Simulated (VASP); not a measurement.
Zr: single point with PBE

Crystal: Zr.

```
Zr
1.0
     5.45486    3.14936    1.42713
    -5.45486    3.14936    1.42713
     0.00000   -6.29873    1.42713
Zr
6
Direct
  0.58450 0.35100 0.24650
  0.24650 0.58450 0.35100
  0.35100 0.24650 0.58450
  0.41550 0.64900 0.75350
  0.75350 0.41550 0.64900
  0.64900 0.75350 0.41550
```

The cell was built by a generator and needn't be a form met in nature.

- Program: VASP 6.6.1
- Task: single point
- Functional: PBE
- Potentials or basis: VASP PAW PBE potentials, release 64 (Zr_sv)
- Cutoff: 520 eV
- k mesh: 6 × 6 × 6
- Occupations: gaussian, width 0.1 eV
- Spin: no spin polarisation

* Pressure: 28.3 GPa
* Largest force: 10.651 eV/Å
* Band gap on the k mesh: none (metal or under the smearing width)

Forces in eV/Å, atoms in the order of the input:
```
Zr   4.716  4.967 -8.157
Zr  -6.659  1.601 -8.157
Zr   1.943 -6.568 -8.157
Zr  -4.716 -4.967  8.157
Zr   6.659 -1.601  8.157
Zr  -1.943  6.568  8.157
```

Stress tensor (GPa, compression positive):
```
37.58  0.00  0.00
 0.00 37.58  0.00
 0.00  0.00  9.74
```

Levels at points of the mesh, in eV from the Fermi level:
```tsv
k point	band 32	band 33	band 34	band 35	band 36	band 37	band 38	band 39	band 40	band 41
(0.00, 0.00, 0.00)	-1.64	-1.47	-1.47	-0.68	-0.68	-0.10	1.14	1.42	1.42	1.78
(0.50, 0.00, 0.00)	-1.89	-1.37	-1.30	-0.50	0.08	0.59	0.65	0.91	0.93	1.88
(0.50, 0.50, 0.00)	-1.96	-1.63	-1.34	-0.76	-0.68	0.22	0.50	0.67	1.46	1.48
(0.50, 0.50, 0.50)	-1.47	-1.47	-1.17	-1.17	0.29	0.68	0.83	0.84	1.39	1.79
```

Run time: 27 min on 1 thread of Intel(R) Xeon(R) Platinum 8488C (Sapphire Rapids), with other jobs on the host, peak memory 0.42 GiB.

Caveat: the pressure on the cell as given is tens of GPa; forces of over 1 eV/Å show positions far from the minimum, so gaps and moduli don't describe the material at rest.
